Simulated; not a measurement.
Runs of the program on MgSe. The cell holds a sheet with vacuum, 4 atoms: a = 4.365 Å, b = 4.365 Å, c = 31.413 Å, α = 90.00°, β = 90.00°, γ = 120.00°. The cell was built by a generator and needn't be a form met in nature.

```csv
task,level,cutoff (eV),basis error allowed,gap on the mesh (eV),largest force (eV/Å),work function (eV)
single point,LDA,203,0.002 eV/atom,2.90,0.31,(b)
single point,PBE,203,0.002 eV/atom,3.11,0.01,4.67
projected density of states,PBE,203,0.002 eV/atom,3.11,0.01,4.67
single point,PBE,223,0.001 eV/atom,3.11,0.01,4.67
single point,PBEsol,203,0.002 eV/atom,3.03,(a),4.75
```

Alike in all rows: potentials or basis all-electron LAPW, scalar-relativistic; no spin polarisation; cell as given; k mesh 7 × 7 × 1; smearing fermi-dirac 0.05 eV.

**Question.** Fill in the values left out.

**Answer.** (a) 0.12; (b) 4.99.

Caveats: the density of states is complete only up to the lowest level of the last band computed (some runs).

A k mesh can miss the band edges, and the runs leave out spin-orbit coupling on Se.

Timing: 5 timed runs behind this (inputs of 4 atoms) took 14 to 54 s of wall time each (median 15 s), on 4 threads of Intel Xeon at 2.5 GHz (Skylake/Cascade Lake). The hosts were shared, so the times are rough. The program was a development build.
